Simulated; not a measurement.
Single run: CsEuCl₃

The input file (plane waves):

```yaml
crystal:
  lattice:
    - [5.498044, 0.123962, 0.073056]
    - [0.123962, 5.926352, -0.049288]
    - [0.073461, -0.049561, 5.703543]
  atoms:
    - { symbol: Cs, position: [0.035078, 0.017957, 0.986806] }
    - { symbol: Eu, position: [0.52308, 0.55512, 0.507244], spin: 6.8 }
    - { symbol: Cl, position: [0.528193, 0.544667, 0.978545] }
    - { symbol: Cl, position: [0.00715, 0.471635, 0.451271] }
    - { symbol: Cl, position: [0.491049, 0.0214, 0.503112] }
kpoints:
  mp_grid: { grid: [0, 3, 3], shift: [0.5, 0.0, 0.5] }
magnetization:
  spin_polarized: true
scf:
  occupations: { method: fermi_dirac }
  max_iter: 100
hamiltonian:
  pseudopotentials: { kind: paw }
  xc: pbe
  hubbard:
    projectors: all-electron-ortho-atomic
    sites: [{ species: Eu, l: f, u_eff: 4.88 }]
basis:
  ecutwfc: 420
output:
  forces: true
  stress: true
  eigenvalues: true
```

The command:

```bash
dft run input.yaml --threads 1 --pin off --max-ram 2560MiB --backend cpu --events-out ev --progress --plain --runs-dir out
```

Origin of the cell: a strained cell with displaced atoms, so it need not be a known compound.

Output:

```
Error: invalid value for `kpoints.mp_grid.grid`: each dimension must be in 1..=255
```

Question: What is wrong with this input?

Answer: It holds a mesh with a zero: `kpoints.mp_grid.grid` typed as [0, 3, 3]. The program refused the input.

Cost: the run behind this (5 atoms in its input) lasted 0.15 s of wall time on one thread (processor not recorded). The program was a development build.
